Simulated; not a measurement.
Input

```yaml
crystal:
  lattice:
    - [-2.3195650164, 1.9003886753, 1.6971730841]
    - [1.9003886753, -2.3195650164, 1.6971730841]
    - [4.1809768458, 4.1809768458, -2.4648953206]
  atoms:
    - { symbol: Lu, position: [0.9583361258, 0.0416638742, 1.0] }
    - { symbol: Lu, position: [0.7916638742, 0.2083361258, 0.5] }
hamiltonian:
  xc: revpbe
  pseudopotentials:
    kind: paw
    paw:
      Lu: "pseudopotentials/Lu.paw"
basis:
  ecutwfc: 420
  fft_grid_basis: typed
kpoints:
  mp_grid: { grid: [13, 13, 7], shift: [0, 0, 0] }
magnetization:
  spin_polarized: false
scf:
  occupations: { method: fermi_dirac, width: 0.1 }
  lower_state_search: "off"
output:
  stress: true
```

and its output:

```
Warning: 8 symmetry operations that the atoms keep within the bar at which the run's group was sought (crystal.symmetry.tolerance 1.0e-5, or twice it) were not taken beside the 4 unitary ones that the detection took (of a slab, those that keep its plane). If the more symmetric cell is meant, write the vectors of crystal.lattice to more decimals, or, with the positions in fractional coordinates, give it by lengths and angles (which lays the cell in the standard orientation, to which the deck's other Cartesian keys then refer), with the lengths that are meant to be equal typed equal, the angles likewise, and each angle that the symmetry fixes typed at its exact value (of a frozen-density pass: in the run whose state it reads). The detection then takes those 8 too, where the atoms keep them as a group. The lattice (crystal.lattice as typed, or as saved on a frozen-density pass laid at its state's geometry) misses each of them by more than the tolerance, the farthest off changing a squared length by the fraction 9.6e-5. The run does not impose them: its cell is that one, or, where this deck is also told that its lattice was moved onto its group, that cell laid onto the operations that were taken. If the cell is strained on purpose, what lies past the tolerance is rightly left out.
band count auto-derived: 31 (N_el = 50.0; filled up to band 25; 30 by the electrons, moments and atoms)
Engine: dft, aarch64-unknown-linux-gnu
Pseudopotentials: kind: paw
Pseudopotential: Lu, paw, valence charge 25, recommended cutoff 420 eV (normal) 
Functional definition: revPBE
  parameter kappa = 1.245
  parameter beta = 0.06672455060314922
  exchange = pbe_x(kappa = kappa, mu = beta*pi^2/3)
  correlation = pbe_c(beta = beta)
Crystal: 2 atoms, lattice volume = 55.528 Å³
Basis set: ecut = 420 eV, 1087 PW (Γ)
Bands: 31, of which v1, the nominal top of the filled ones, is band 25 counted from 1 (24 counted from 0)
Symmetry: 4 space group operations
Space group: C2/c (ITA 15), of the structure as read, at distance tolerance 3.8e-5 Å
k-points: 322 of 1183
Non-local potential: Lu, projectors of the file, l = 0: 3, l = 1: 2, l = 2: 2, l = 3: 3
PAW form: soft (Blöchl's): semilocal exchange-correlation on the pseudo side does not see the compensation charge
PAW frozen core: Lu, regenerated for the run's functional, and the local potential with it (the file was generated under x = pbe(κ = 0.804, μ = 0.2195149727645171), c = pbe(β = 0.06672455060314922))
PAW one-centre angular grid: Lu, 590 points (default); XC on 64 Gauss nodes
Initial density: superposition of atomic densities (neutral atoms: chi_scale 0, normalization atom), corrected by the library's trained network
Initial wavefunctions: pseudopotential atomic-orbital guess
Functional: x = revpbe(κ = 1.245, μ = 0.2195149727645171), c = pbe(β = 0.06672455060314922)
SCF iter   1: F=—  HF=-29482.390444 eV  |F-HF|=—  |Δ(HF+E_count)|=         —  Δρ=2.45e-3  dr2=2.57e-3  ethr=1.77e-3  ⟨swp⟩=5.2  Hψ=42482  notcnv=0
SCF iter   2: F=—  HF=-29482.385043 eV  |F-HF|=—  |Δ(HF+E_count)|=   5.40e-3  Δρ=2.12e-3  dr2=2.27e-3  ethr=5.14e-6  ⟨swp⟩=3.6  Hψ=31774  notcnv=0
SCF iter   3: F=—  HF=-29482.382801 eV  |F-HF|=—  |Δ(HF+E_count)|=   2.24e-3  Δρ=1.41e-3  dr2=1.07e-3  ethr=4.53e-6  ⟨swp⟩=3.2  Hψ=24416  notcnv=0
SCF iter   4: F=—  HF=-29482.382864 eV  |F-HF|=—  |Δ(HF+E_count)|=   6.29e-5  Δρ=5.41e-4  dr2=1.23e-4  ethr=2.14e-6  ⟨swp⟩=2.9  Hψ=24407  notcnv=0
SCF iter   5: F=—  HF=-29482.382798 eV  |F-HF|=—  |Δ(HF+E_count)|=   6.58e-5  Δρ=1.35e-4  dr2=6.68e-6  ethr=2.45e-7  ⟨swp⟩=2.3  Hψ=17493  notcnv=0
SCF iter   6: F=—  HF=-29482.382775 eV  |F-HF|=—  |Δ(HF+E_count)|=   2.34e-5  Δρ=4.15e-5  dr2=3.52e-7  ethr=1.34e-8  ⟨swp⟩=3.0  Hψ=24950  notcnv=0
SCF iter   7: F=—  HF=-29482.382758 eV  |F-HF|=—  |Δ(HF+E_count)|=   1.66e-5  Δρ=1.53e-5  dr2=4.11e-8  ethr=2.00e-10  ⟨swp⟩=9.4  Hψ=71205  notcnv=0
SCF iter   8: F=-29482.382757 eV  HF=-29482.382758 eV  |F-HF|=5.40e-8  |Δ(HF+E_count)|=   5.86e-7  Δρ=2.47e-6  dr2=3.58e-9  ethr=8.22e-11  ⟨swp⟩=7.2  Hψ=55584  notcnv=0
SCF 1 converged in 8 iterations: F = -29482.382757 eV  dr2 = 3.58e-9
SCF converged after 8 iterations
Free energy (F): -29482.382757 eV
Harris-Foulkes:  -29482.382758 eV  (|F-HF|=5.40e-8)
Internal energy: -29482.279644 eV  (E = F + TS)
E sigma→0 (E₀):  -29482.331201 eV
Entropy (-TS):   -0.103113 eV (-51.557 meV/atom)
Fermi energy:    14.550388 eV
--- Per-component energies (eV) ---
  E_band       = 37.996722
  E_kinetic    = 838.667270
  E_local      = -13233.184685  (includes V_loc(G=0)·N_el)
  E_nonlocal   = 1151.222107
  E_hartree    = 5546.703359
  E_xc         = -437.262408
  E_vxc        = -516.853861  (∫ρ·V_xc dr)
  E_paw        = -14766.212593  (= ΣΔE_a)
  E_vpaw       = 704.732448  (= ΣTr[D̂ρ^β])
  E_aug_tail   = 0.000071  (compensation charges beyond the density's cutoff)
  E_ewald      = -8581.982912
  E_core_change = -0.229853  (= ΣΔE_core)
  E_smearing   = -0.103113  (= −TS)
  E_closure    = -0.000000  (closes the sum)
  Σ components = -29482.382757   (vs F -29482.382757, Δ=0.00e0)
--- Stress (GPa, compression-positive) ---
        4.102227      -0.114401      -0.028281
       -0.114401       4.102227      -0.028281
       -0.028281      -0.028281       4.203357
  P = ⅓ Tr σ = 4.1359 GPa (41.359 kbar)
```

Run time: the revPBE equation of state behind this (2 atoms in its input) took 19 s on 2 threads (processor not recorded). The program was a development build.
